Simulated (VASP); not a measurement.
The system is ZrOs.

```
Zr Os
1.0
     0.00000    2.71071    2.71071
     2.71071    0.00000    2.71071
     2.71071    2.71071    0.00000
Zr Os
1 1
Direct
  0.50000 0.50000 0.50000
  0.00000 0.00000 0.00000
```

The cell was built by a generator and needn't be a form met in nature.

```yaml
Program: VASP 6.6.1
Task: single point
Functional: PBE
Potentials_or_basis: VASP PAW PBE potentials, release 64 (Zr_sv, Os)
Cutoff: 520 eV
k_mesh: 9 × 9 × 9
Occupations: fermi-dirac, width 0.05 eV
Spin: no spin polarisation
```

On this cell: pressure 0.2 GPa; largest force zero by symmetry; band gap on the k mesh none (metal or under the smearing width).

The same run follows on a disturbed copy (atoms moved at random, drawn with an rms of 0.05 Å):

```
Zr Os
1.0
     0.00000    2.71071    2.71071
     2.71071    0.00000    2.71071
     2.71071    2.71071    0.00000
Zr Os
1 1
Direct
  0.49459 0.51104 0.49686
  0.01817 0.98508 0.99244
```

Question: What does the disturbed cell give?

Answer: The energy (extrapolated to zero smearing) moves by +16.7 meV/atom; pressure 0.8 GPa; largest force 0.674 eV/Å; band gap on the k mesh none (metal or under the smearing width).

Forces on the atoms (eV/Å):
```
Zr  -0.566  0.363 -0.045
Os   0.566 -0.363  0.045
```

Stress tensor (GPa, compression positive):
```
1.20 0.02 0.00
0.02 0.78 0.00
0.00 0.00 0.49
```

Time and hardware: of two timed runs behind this (PBE single point; inputs of 2 atoms), the shorter took 30 s of wall time and the longer 4.2 min, on one MPI rank of Intel Xeon Platinum 8259CL (Skylake/Cascade Lake). Launch command: `mpirun -np 1 vasp_std > vasp.out`. The hosts were shared with other jobs, which can slow a run.
